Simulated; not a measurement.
# GaSe: the cell at several levels of theory

One table from this session's results is given with a row withheld; the runs are named, their logs left out.

Code: an electronic-structure code. PAW datasets, plane waves, zero pressure. These are computed values for a spin-unpolarised cell that may be hypothetical; none is a measurement.

## The structure to begin with

The sheet's in-plane cell has a = 3.718 Å, b = 3.718 Å (γ = 120.0°), and its outermost atoms lie 4.42 Å apart along the normal. Ga has 3 Se at 2.36 Å and 1 Ga at 2.44 Å; Se has 3 Ga at 2.36 Å.

Structure file:

```xyz
4
Lattice="3.7184 0.0000 0.0000 -1.8592 3.2202 0.0000 0.0000 0.0000 22.0000" Properties=species:S:1:pos:R:3 pbc="T T F"
Ga    0.0000    2.1468   12.2200
Ga    0.0000    2.1468    9.7800
Se    1.8592    1.0734   13.2084
Se    1.8592    1.0734    8.7916
```
Two periodic directions, a and b.

Set-up of the first run:

File input.yaml:

```yaml
crystal:
  lattice:
    - [3.718372, 0.0, 0.0]
    - [-1.859186, 3.2202046127, 0.0]
    - [0.0, 0.0, 22.0]
  atoms:
    - { symbol: Ga, position: [0.3333333333, 0.6666666667, 0.5554545455] }
    - { symbol: Ga, position: [0.3333333333, 0.6666666667, 0.4445454545] }
    - { symbol: Se, position: [0.6666666667, 0.3333333333, 0.6003830909] }
    - { symbol: Se, position: [0.6666666667, 0.3333333333, 0.3996169091] }
  periodic: [true, true, false]
kpoints:
  mp_grid: { grid: [12, 12, 1] }
hamiltonian:
  xc: pbe
scf:
  occupations: { method: fermi_dirac, width: 0.02 }
relax:
  f_tol: 0.005
  cell: {}
```

Steps of the session up to this table: PBE: cell and atoms; r2SCAN: cell and atoms; PBEsol: cell and atoms; Relaxing with LDA; HSE06: cell and atoms.

One table of the session follows, with a row left open; its other results are not shown here.

```
 level  a (Å)  area (Å²/atom)
   PBE  3.814           3.149
r2SCAN  3.769           3.076
PBEsol  3.742           3.032
   LDA      ?               ?
 HSE06  3.777           3.089
```

Q: Estimate the row for LDA from the others.

**Answer.** a (Å): 3.704; area (Å²/atom): 2.970. In the column «a (Å)» it is the lowest.

LDA gives the smallest cell and PBE the largest; they differ by 6.1 % in area, a mean of 3.0 % in length. The meshes differ: PBE 12×12×1, r2SCAN 12×12×1, PBEsol 12×12×1, LDA 12×12×1, HSE06 6×6×1.

To keep in mind: Warnings in the runs' records: band table not solved further, slab cell height set.
